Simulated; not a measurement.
input.yaml

```yaml
crystal:
  lattice:
    - [-1.5228835662, 1.5228835662, 1.5228835662]
    - [1.5228835662, -1.5228835662, 1.5228835662]
    - [1.5228835662, 1.5228835662, -1.5228835662]
  atoms:
    - { symbol: Rh, position: [0.0, 0.0, 0.0] }
hamiltonian:
  xc: r2scan
  pseudopotentials:
    kind: paw_fr
    paw:
      Rh: "pseudopotentials/Rh.paw"
basis:
  ecutwfc: 500
  fft_grid_basis: typed
kpoints:
  mp_grid: { grid: [14, 14, 14], shift: [0, 0, 0] }
magnetization:
  noncollinear: true
  spin_orbit: true
scf:
  occupations: { method: fermi_dirac, width: 0.1 }
```

Terminal output

```
Engine: dft, x86_64-unknown-linux-gnu
Pseudopotentials: kind: paw_fr
Pseudopotential: Rh, paw_fr, valence charge 17, recommended cutoff 500 eV (meta_gga) 
Functional definition: r2SCAN
  parameter k0 = 0.174
  parameter k1 = 0.065
  parameter a1 = 4.9479
  exchange = r2scan_x(k0 = k0, k1 = k1, a1 = a1)
  correlation = r2scan_c
non-collinear run that drives no moment, with spin-orbit: no starting moment large enough to seed its density (crystal.atoms[].spin), no starting occupations that ask for one, no magnetisation constraint and no magnetic field, so the semilocal B_xc is pinned to zero
Crystal: 1 atoms, lattice volume = 14.127 Å³
Basis set: ecut = 500 eV, 369 PW (Γ), exchange–correlation on 80×80×80 points (64 copies of the dense FFT grid, shifted against one another)
Bands: 26, of which v1, the nominal top of the filled ones, is band 17 counted from 1 (16 counted from 0)
Symmetry: 48 space group operations + 48 with time reversal
Magnetic group: BNS 229.141 (UNI 1643), of the structure as read, at distance tolerance 2.4e-5 Å
k-points: 104 of 2744
Projection manifold: j_resolved (fully-relativistic pseudo-atomic orbitals)
Non-local potential: Rh, projectors of the file, l = 0: 3, l = 1: 4, l = 2: 4, l = 3: 2
PAW form: soft (Blöchl's): semilocal exchange-correlation on the pseudo side does not see the compensation charge
PAW frozen core: Rh, regenerated for the run's functional (the file was generated under x = pbe(κ = 0.804, μ = 0.2195149727645171), c = pbe(β = 0.06672455060314922))
PAW one-centre angular grid: Rh, 590 points (default); XC on 224 Gauss nodes
Initial density: superposition of atomic densities (chi_scale 0.1, normalization cell)
Initial wavefunctions: pseudopotential atomic-orbital guess
Functional: x = r2scan, c = r2scan; τ floored in thin density (d = 2e-4 eV/Å³)
SCF iter   1: F=—  HF=-6408.360567 eV  |F-HF|=—  |Δ(HF+E_count)|=         —  Δρ=9.20e-2  dr2=1.10e0  dr2_τ=7.92e-3  dr2_m=0.00e0 (ungated)  ethr=3.10e-3  |M|=0.00e0 ∫|m|=0.00e0 μB  |m|>n=0.0e0 m-floor=0.0e0 τ_xc=0.0e0  β_m=0.30  ⟨swp⟩=6.6  Hψ=6847  notcnv=0  defer=50
SCF iter   2: F=—  HF=-6408.057840 eV  |F-HF|=—  |Δ(HF+E_count)|=   3.03e-1  Δρ=3.23e-2  dr2=8.18e-2  dr2_τ=5.24e-3  dr2_m=0.00e0 (ungated)  ethr=3.10e-3  |M|=0.00e0 ∫|m|=0.00e0 μB  |m|>n=0.0e0 m-floor=0.0e0 τ_xc=0.0e0  β_m=0.35  ⟨swp⟩=2.6  Hψ=2681  notcnv=0  defer=240
SCF iter   3: F=—  HF=-6408.076301 eV  |F-HF|=—  |Δ(HF+E_count)|=   1.85e-2  Δρ=1.63e-2  dr2=1.12e-2  dr2_τ=3.68e-4  dr2_m=0.00e0 (ungated)  ethr=4.81e-4  |M|=0.00e0 ∫|m|=0.00e0 μB  |m|>n=0.0e0 m-floor=0.0e0 τ_xc=0.0e0  β_m=0.65  ⟨swp⟩=2.6  Hψ=2085  notcnv=0  defer=240
SCF iter   4: F=—  HF=-6408.080875 eV  |F-HF|=—  |Δ(HF+E_count)|=   4.57e-3  Δρ=6.05e-3  dr2=5.07e-3  dr2_τ=6.54e-5  dr2_m=0.00e0 (ungated)  ethr=6.57e-5  |M|=0.00e0 ∫|m|=0.00e0 μB  |m|>n=0.0e0 m-floor=0.0e0 τ_xc=0.0e0  β_m=0.61  ⟨swp⟩=2.5  Hψ=2329  notcnv=0  defer=240
SCF iter   5: F=—  HF=-6408.079615 eV  |F-HF|=—  |Δ(HF+E_count)|=   1.26e-3  Δρ=1.68e-3  dr2=3.94e-4  dr2_τ=3.01e-6  dr2_m=0.00e0 (ungated)  ethr=2.98e-5  |M|=0.00e0 ∫|m|=0.00e0 μB  |m|>n=0.0e0 m-floor=0.0e0 τ_xc=0.0e0  β_m=0.80  ⟨swp⟩=2.5  Hψ=1734  notcnv=0  defer=240
SCF iter   6: F=—  HF=-6408.079531 eV  |F-HF|=—  |Δ(HF+E_count)|=   8.41e-5  Δρ=4.00e-4  dr2=2.21e-5  dr2_τ=1.63e-7  dr2_m=0.00e0 (ungated)  ethr=2.32e-6  |M|=0.00e0 ∫|m|=0.00e0 μB  |m|>n=0.0e0 m-floor=0.0e0 τ_xc=0.0e0  β_m=0.90  ⟨swp⟩=2.3  Hψ=1672  notcnv=0  defer=240
SCF iter   7: F=—  HF=-6408.079525 eV  |F-HF|=—  |Δ(HF+E_count)|=   6.51e-6  Δρ=2.71e-5  dr2=9.62e-8  dr2_τ=1.70e-9  dr2_m=0.00e0 (ungated)  ethr=5.88e-10  |M|=0.00e0 ∫|m|=0.00e0 μB  |m|>n=0.0e0 m-floor=0.0e0 τ_xc=0.0e0  β_m=0.95  ⟨swp⟩=2.0  Hψ=4049  notcnv=0
SCF iter   8: F=-6408.079525 eV  HF=-6408.079525 eV  |F-HF|=1.58e-10  |Δ(HF+E_count)|=   1.19e-8  Δρ=1.87e-6  dr2=4.34e-10  dr2_τ=9.13e-12  dr2_m=0.00e0 (ungated)  ethr=5.66e-10  |M|=0.00e0 ∫|m|=0.00e0 μB  |m|>n=0.0e0 m-floor=0.0e0 τ_xc=0.0e0  ⟨swp⟩=1.0  Hψ=3478  notcnv=0
SCF 1 converged in 8 iterations: F = -6408.079525 eV  dr2 = 4.34e-10
SCF converged after 8 iterations
Magnetization: |M| = 0.0000 μB,  M = (+0.0000, +0.0000, +0.0000) μB
Absolute magnetization: 0.0000 μB (∫|m|)
  site 0: m = (+0.0000, +0.0000, +0.0000) μB, |m| = 0.0000 μB  (R = 1.09 Å)
Free energy (F): -6408.079525 eV
Harris-Foulkes:  -6408.079525 eV  (|F-HF|=1.58e-10)
Internal energy: -6408.012916 eV  (E = F + TS)
E sigma→0 (E₀):  -6408.046220 eV
Entropy (-TS):   -0.066608 eV (-66.608 meV/atom)
Fermi energy:    21.284070 eV
--- Per-component energies (eV) ---
  E_band       = -111.621680
  E_kinetic    = 573.327348
  E_local      = -1600.433062  (includes V_loc(G=0)·N_el)
  E_nonlocal   = 355.867398
  E_hartree    = 563.583042
  E_xc         = -216.403718
  E_vxc        = -313.491803  (∫ρ·V_xc dr)
  E_paw        = -3597.402695  (= ΣΔE_a)
  E_vpaw       = -275.262696  (= ΣTr[D̂ρ^β])
  E_aug_tail   = 0.000591  (compensation charges beyond the density's cutoff)
  E_vtau       = 21.205446  (kinetic-family band-sum trace: ∫τ·v_τ [+ j·A + Jᵃ·Aᵃ] dr)
  E_ewald      = -2486.181707
  E_core_change = -0.370113  (= ΣΔE_core)
  E_smearing   = -0.066608  (= −TS)
  E_closure    = 0.000000  (closes the sum)
  Σ components = -6408.079525   (vs F -6408.079525, Δ=0.00e0)
```

Command:

```sh
dft run input.yaml --threads 1 --pin off --max-ram 3584MiB --backend cpu --events-out ev --progress --plain --runs-dir out
```

On 1 thread of Intel(R) Xeon(R) Platinum 8259CL CPU @ 2.50GHz (Skylake/Cascade Lake) (shared host) this took about 14 s of wall time and 14 s of CPU time.
